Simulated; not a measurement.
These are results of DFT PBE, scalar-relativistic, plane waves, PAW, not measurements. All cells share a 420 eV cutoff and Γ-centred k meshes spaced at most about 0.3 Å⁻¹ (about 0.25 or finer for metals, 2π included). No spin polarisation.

These are static total energies at zero pressure.

Two relaxed structures of Al₃Cu₂:

A.

```yaml
crystal:
  lattice:
    - [2.82698, 0.00000, 0.00000]
    - [-1.41349, 2.44824, 0.00000]
    - [0.00000, 0.00000, 20.80325]
  atoms:
    - { symbol: Al, position: [0.33333, 0.66667, 0.05565] }
    - { symbol: Al, position: [0.33333, 0.66667, 0.25000] }
    - { symbol: Al, position: [0.33333, 0.66667, 0.44435] }
    - { symbol: Al, position: [0.66667, 0.33333, 0.75000] }
    - { symbol: Al, position: [0.66667, 0.33333, 0.94435] }
    - { symbol: Al, position: [0.66667, 0.33333, 0.55565] }
    - { symbol: Cu, position: [0.33333, 0.66667, 0.65329] }
    - { symbol: Cu, position: [0.33333, 0.66667, 0.84671] }
    - { symbol: Cu, position: [0.66667, 0.33333, 0.15329] }
    - { symbol: Cu, position: [0.66667, 0.33333, 0.34671] }
```

B.

```yaml
crystal:
  lattice:
    - [2.77759, 0.00000, 0.00000]
    - [-1.38879, 2.40546, 0.00000]
    - [0.00000, 0.00000, 21.77485]
  atoms:
    - { symbol: Al, position: [0.33333, 0.66667, 0.75000] }
    - { symbol: Al, position: [0.33333, 0.66667, 0.13921] }
    - { symbol: Al, position: [0.33333, 0.66667, 0.36079] }
    - { symbol: Al, position: [0.66667, 0.33333, 0.86079] }
    - { symbol: Al, position: [0.66667, 0.33333, 0.25000] }
    - { symbol: Al, position: [0.66667, 0.33333, 0.63921] }
    - { symbol: Cu, position: [0.33333, 0.66667, 0.95385] }
    - { symbol: Cu, position: [0.33333, 0.66667, 0.54615] }
    - { symbol: Cu, position: [0.66667, 0.33333, 0.04615] }
    - { symbol: Cu, position: [0.66667, 0.33333, 0.45385] }
```

Task: Which placement of the atoms is lower in energy, and by how much?

Result: A is lower, by 53 meV/atom. The two share one framework of sites and differ in which element sits where. A has Al and Cu ordered on hcp sites, space group P6_3/mmc (No. 194), 14.4 Å³/atom and no gap on its mesh; B has Al and Cu ordered on hcp sites, space group P6_3/mmc (No. 194), 14.5 Å³/atom and no gap. Counting all near atoms (those within 1.25 times the shortest distance at each site), A and B both have Al 12, Cu 12. In A, Al on a site of symmetry 3m has 3 Cu at 2.61 Å and 9 Al at 2.83 Å; Al on a site of symmetry -6m2 has 6 Cu at 2.59 Å and 6 Al at 2.83 Å; Cu is surrounded by 6 Al at 2.59–2.61 Å and 6 Cu at 2.83 Å. In B, Al on a site of symmetry -6m2 is surrounded by 12 Al at 2.78–2.90 Å; around Al on a site of symmetry 3m lie 3 Cu at 2.58 Å and 9 Al at 2.78–2.90 Å; Cu has 3 Cu at 2.57 Å, 3 Al at 2.58 Å and 6 Cu at 2.78 Å. Both come from invented guesses. The lowest form computed isn't among them: it has space group P-3m1 (No. 164), 15.0 Å³/atom, is reached from a Materials Project cell and lies 104 meV/atom below the best shown.
